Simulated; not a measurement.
# Relaxing BeNi2

These are results of DFT PBE, scalar-relativistic, plane waves, PAW, not measurements.

The start puts BeNi2 on the cubic Laves (C15) structure type (Fd-3m, No. 227), with Be in place of Mg, Ni in place of Cu, at a guessed volume.

The final relaxation ran on this input, with the default PAW datasets:

```yaml
crystal:
  lattice:
    - [0.0, 3.2255341013, 3.2255341013]
    - [3.2255341013, 0.0, 3.2255341013]
    - [3.2255341013, 3.2255341013, 0.0]
  atoms:
    - { symbol: Be, position: [0.5, 0.5, 0.5] }
    - { symbol: Be, position: [0.75, 0.75, 0.75] }
    - { symbol: Ni, position: [0.125, 0.125, 0.125], spin: 0.41 }
    - { symbol: Ni, position: [0.625, 0.125, 0.125], spin: 0.41 }
    - { symbol: Ni, position: [0.125, 0.125, 0.625], spin: 0.41 }
    - { symbol: Ni, position: [0.125, 0.625, 0.125], spin: 0.41 }
basis:
  ecutwfc: 420
kpoints:
  mp_grid: { grid: [10, 10, 10] }
hamiltonian:
  xc: pbe
scf:
  occupations: { method: gaussian, width: 0.1 }
output:
  forces: true
  stress: true
  eigenvalues: true
  populations: true
  write_density: true
  write_potential: true
  elf: true
  volumetric_format: npy
magnetization:
  spin_polarized: true
relax:
  adjacent_minimum: "off"
  f_tol: 0.01
  max_steps: 80
  cell: { stress_tol: 0.05 }
```

Launched as:

```bash
dft run input.yaml --threads 1 --pin off --max-ram 2560MiB --backend cpu --events-out ev --progress --plain --runs-dir out
```

Time: 2.4 min on 1 thread of Arm Neoverse V1 (shared host), peak memory 0.51 GiB.

The program printed at the end:

```
SCF converged after 10 iterations
Magnetization: 0.0000 μB (38.0000 up, 38.0000 down)
Absolute magnetization: 0.0000 μB (∫|ρ↑−ρ↓|, with the PAW one-centre terms)
Spin contamination: 0.0000 ħ² per cell (⟨S²⟩ above its minimum at these occupations)
Per-site moments (μB) at R_I (Å): [(0.000000, 1.102029), (0.000000, 1.102029), (0.000000, 0.939814), (0.000000, 0.939814), (0.000000, 0.939814), (0.000000, 0.939814)]
Free energy (F): -23543.209921 eV
Harris-Foulkes:  -23543.209921 eV  (|F-HF|=2.91e-11)
Internal energy: -23543.174560 eV  (E = F + TS)
E sigma→0 (E₀):  -23543.192241 eV
Entropy (-TS):   -0.035362 eV (-5.894 meV/atom)
Fermi energy:    13.544797 eV
--- Per-component energies (eV) ---
  E_band       = -1435.204137
  E_kinetic    = 1168.869468
  E_local      = -18413.274691  (includes V_loc(G=0)·N_el)
  E_nonlocal   = 2550.073917
  E_hartree    = 7920.538420
  E_xc         = -377.354834
  E_vxc        = -477.328491  (∫ρ·V_xc dr)
  E_paw        = -6637.987375  (= ΣΔE_a)
  E_vpaw       = -2104.624313  (= ΣTr[D̂ρ^β])
  E_aug_tail   = 0.002083  (compensation charges beyond the density's cutoff)
  E_ewald      = -9754.041547
  E_smearing   = -0.035362  (= −TS)
  E_closure    =  0.000000  (closes the sum)
  Σ components = -23543.209921   (vs F -23543.209921, Δ=0.00e0)
--- Forces (eV/Å), atoms counted from 1 ---
  atom   1  Be     0.00000000     0.00000000     0.00000000
  atom   2  Be     0.00000000     0.00000000     0.00000000
  atom   3  Ni     0.00000000     0.00000000     0.00000000
  atom   4  Ni     0.00000000     0.00000000     0.00000000
  atom   5  Ni     0.00000000     0.00000000     0.00000000
  atom   6  Ni     0.00000000     0.00000000     0.00000000
  max |Σ_I F_I| component: 1.00e-17 eV/Å
--- Stress (GPa, compression-positive) ---
        0.006035       0.000000       0.000000
        0.000000       0.006035       0.000000
        0.000000       0.000000       0.006035
  P = ⅓ Tr σ = 0.0060 GPa (0.060 kbar)
  k-point 0 ↑: bands = ["-89.7164", "-89.6464", "-89.6464", "-89.6464", "-50.5300", "-50.2103", "-50.2103", "-50.2103", "-50.0583", "-50.0583", "-49.9529", "-49.9529", "-49.9529", "-49.8991", "-49.8991", "-49.8991", "4.3773", "8.0994", "9.4547", "9.4547", "9.4547", "9.8814", "9.8814", "9.8814", "10.4837", "10.4837", "12.7485", "12.7485", "12.7485", "12.7555", "12.7555", "12.7555", "12.8605", "12.8605", "13.9452", "13.9452", "13.9452", "13.9932", "13.9932", "13.9932", "14.3548", "17.1553", "17.1553", "17.1553", "18.7591", "18.7591", "18.8789"]
  k-point 1 ↑: bands = ["-89.7151", "-89.6477", "-89.6464", "-89.6464", "-50.5227", "-50.2109", "-50.2076", "-50.2076", "-50.0567", "-50.0567", "-49.9599", "-49.9539", "-49.9539", "-49.9025", "-49.9025", "-49.8991", "4.4835", "8.1460", "9.4593", "9.4963", "9.4963", "9.8023", "9.9287", "9.9287", "10.5050", "10.5050", "12.5231", "12.6272", "12.6272", "12.7235", "12.7235", "12.7448", "12.7980", "12.7980", "13.4985", "13.6049", "13.6049", "13.9932", "14.4038", "14.4038", "14.4064", "16.9204", "16.9204", "17.4778", "18.8895", "19.0324", "19.0324"]
  k-point 2 ↑: bands = ["-89.7116", "-89.6513", "-89.6464", "-89.6464", "-50.5023", "-50.2129", "-50.2002", "-50.2002", "-50.0515", "-50.0515", "-49.9792", "-49.9578", "-49.9578", "-49.9113", "-49.9113", "-49.8991", "4.7982", "8.2609", "9.4694", "9.5469", "9.6134", "9.6134", "10.0614", "10.0614", "10.5755", "10.5755", "12.0025", "12.2272", "12.2272", "12.6018", "12.6287", "12.6287", "12.7351", "12.7824", "12.7824", "13.3107", "13.3107", "13.9932", "14.6384", "14.6700", "14.6700", "16.6978", "16.6978", "17.6225", "19.1404", "19.5527", "19.5527"]
  k-point 46 ↓: bands = ["-89.6814", "-89.6814", "-89.6464", "-89.6464", "-50.3371", "-50.3371", "-50.1454", "-50.1454", "-50.0413", "-50.0413", "-50.0060", "-50.0060", "-49.9592", "-49.9592", "-49.9313", "-49.9313", "8.0078", "8.0078", "8.5377", "8.5377", "10.1174", "10.1174", "10.3948", "10.3948", "10.6082", "10.6082", "11.2611", "11.2611", "11.2677", "11.2677", "11.9964", "11.9964", "12.1570", "12.1570", "12.6549", "12.6549", "13.0551", "13.0551", "13.5000", "13.5000", "16.2369", "16.2369", "18.8042", "18.8042", "21.6151", "21.6151", "23.0491"]
--- Relaxed structure (3 steps of the walk, 3 accepted, 1 SCFs on fresh bases) ---
  F+E_penalty+E_count = -23543.20992129 eV   max|allowed force component| = 1.503e-17 eV/Å   (the final SCF, on the basis selected at the relaxed cell)
  cell:  # Å, volume = 66.9004 Å³
    - [0.000000, 3.222055, 3.222055]
    - [3.222055, 0.000000, 3.222055]
    - [3.222055, 3.222055, 0.000000]
  atoms:
    - { symbol: Be, position: [0.500000, 0.500000, 0.500000] }
    - { symbol: Be, position: [0.75, 0.75, 0.75] }
    - { symbol: Ni, position: [0.125000, 0.125000, 0.125000] }
    - { symbol: Ni, position: [0.625000, 0.125, 0.125] }
    - { symbol: Ni, position: [0.125000, 0.125000, 0.625000] }
    - { symbol: Ni, position: [0.125, 0.625000, 0.125] }
--- Löwdin populations: 6 sites ---
  site symbol q [e]    m [muB]
     0     Be      0.9771     0.0000
     1     Be      0.9771     0.0000
     2     Ni     18.0516     0.0000
     3     Ni     18.0516     0.0000
     4     Ni     18.0516     0.0000
     5     Ni     18.0516     0.0000
  spilling = 0.024203 (of n_electrons = 76.000000)
```

Absolute energies hang on the potentials; compare differences alone.

The result has space group Fd-3m (No. 227). Be is coordinated by 12 Ni at 2.67 Å and 4 Be at 2.79 Å; Ni has 6 Ni at 2.28 Å and 6 Be at 2.67 Å.

Against the elements it lies at 0.20 eV/atom. Formation energies are uncorrected and refer to the elements' standard structures at the same level.

For metals, differences of a few meV/atom aren't resolved.

A later test with randomly moved atoms lowered the energy by 404 meV/atom on a coarse mesh, so it isn't stable against such moves and is likely a saddle point held by symmetry.